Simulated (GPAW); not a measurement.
Runs of GPAW 26.7.0 on TiO. It takes space group P-6m2 (No. 187, hexagonal). Conventional cell: a = 3.009 Å, b = 3.009 Å, c = 2.937 Å, α = 90.00°, β = 90.00°, γ = 120.00°. Ti (site symmetry -6m2) is surrounded by 6 O at 2.27 Å. O (site symmetry -6m2) is surrounded by 6 Ti at 2.27 Å. The cell comes from a database or a generator and needn't be the stable form of this composition.

```csv
task,level,potentials or basis,spin,U,k mesh,cutoff (eV),smearing,maxiter,eigensolver,start of the occupation matrix,cycles with the matrix held,convergence,gap on the mesh (eV),pressure (GPa)
single point,r2SCAN,"GPAW PAW data sets (gpaw-data 1.2.1), pw",off,-,10 × 10 × 9,800,fermi-dirac 0.05 eV,150,-,-,-,-,none,-30.4
single point,SCAN,"GPAW PAW data sets (gpaw-data 1.2.1), pw",off,-,10 × 10 × 9,800,fermi-dirac 0.05 eV,150,-,-,-,-,none,-30.9
single point,TB-mBJ,"GPAW PAW data sets for LDA (gpaw-data 1.2.1), pw",off,-,10 × 10 × 9,800,fermi-dirac 0.05 eV,150,-,-,-,-,none,-
single point,TPSS,"GPAW PAW data sets (gpaw-data 1.2.1), pw",off,-,10 × 10 × 9,800,fermi-dirac 0.05 eV,150,davidson,-,-,-,none,-29.4
single point from a typed occupation,r2SCAN+U,"GPAW PAW data sets (gpaw-data 1.2.1), pw","collinear, ferromagnetic start",Ti d U = 7 eV,7 × 7 × 6,600,gaussian 0.05 eV,120,-,xy_yz_xz_first,14,density=0.0001 energy=1e-05,0.94,(a)
```

Alike in all rows: cell as given.

**Question.** Fill in the values left out.

**Answer.** (a) 15.3.

Caveats: the PAW data sets were made with another functional, which shifts forces and pressure a little; semilocal functionals often make such compounds metallic where correlation or magnetic order opens a gap, which also shifts bond lengths (some runs); the pressure on the cell as given is tens of GPa (some runs); a model potential gives levels but no total energy (some runs); the cutoff is short for stress and forces, so pressures can be off by a GPa or more (some runs); the occupation matrix was held by a function in the script for the first cycles and then freed (some runs); the end state hangs on it (some runs).

A k mesh can miss the band edges.

A gap of «none» marks a metal or a gap under the smearing width.

Time and hardware: 5 timed runs behind this (inputs of 2 atoms) needed 65 s to 50 min of wall time each (median 82 s), on one thread of Arm Neoverse V1 or Intel Xeon at 2.5 GHz (Skylake/Cascade Lake). For example: r2SCAN single point, 65 s; SCAN single point, 68 s; TB-mBJ single point, 82 s; TPSS single point, 87 s. The times give a sense of scale, and aren't a controlled comparison. The hosts were shared, so the times are rough.
